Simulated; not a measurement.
Below is a relaxed structure of MgZn2O3. The cell was found from a structure generator's guess, not taken from experiment.

Method: DFT PBE, scalar-relativistic, plane waves, PAW. Cutoff 420 eV, Γ-centred mesh, Gaussian smearing, no spin polarisation.

```yaml
crystal:
  lattice:
    - [3.26760, 0.00000, 0.00000]
    - [-1.63380, 2.82982, 0.00000]
    - [0.00000, 0.00000, 7.96447]
  atoms:
    - { symbol: Mg, position: [0.33333, 0.66667, 0.33045] }
    - { symbol: Zn, position: [0.00000, 0.00000, 0.00186] }
    - { symbol: Zn, position: [0.66667, 0.33333, 0.66660] }
    - { symbol: O, position: [0.00000, 0.00000, 0.25268] }
    - { symbol: O, position: [0.66667, 0.33333, 0.91747] }
    - { symbol: O, position: [0.33333, 0.66667, 0.58094] }
```

The zero of energy is the elements' standard structures at the same level (O₂ as a molecule); no fitted shifts are applied.

Q: Find its symmetry and describe it.

A: P3m1 (No. 156), with Mg and Zn ordered on zinc blende sites. Conventional cell: a = 3.268 Å, c = 7.964 Å. Mg has 4 O at 1.99–2.00 Å; Zn on its first site is surrounded by 4 O at 2.00 Å; Zn on its second site has 4 O at 2.00–2.01 Å; O on its first site has 3 Mg at 1.99 Å and 1 Zn at 2.00 Å; 2 more sites not described.

Q: What is its formation energy per atom?

A: −1.813 eV/atom. A negative formation energy is needed for stability but isn't enough: competing phases decide.

Q: Is it a metal?

A: No, the gap on the 12×12×4 mesh is 1.24 eV.

The last run used a 12×12×4 mesh (in the run's order of axes) for its 6-atom cell and Gaussian smearing of 0.02 eV. Kohn–Sham gaps at this level usually fall short of measured ones. A later test with randomly moved atoms came back to the same energy, though modes that don't fit the test's cell weren't probed.

Wall time of the runs with 6 atoms in the input, where recorded: PBE single point, 6.2 s; PBE cell relaxation, 2.3 min. They ran on one thread of AMD EPYC (Zen 3). Launch command: `dft run input.yaml --threads 1 --pin off --max-ram 2560MiB --backend cpu --events-out ev --progress --plain --runs-dir out`. The times give a sense of scale, and aren't a controlled comparison. The hosts were shared with other jobs. The program was a development build.
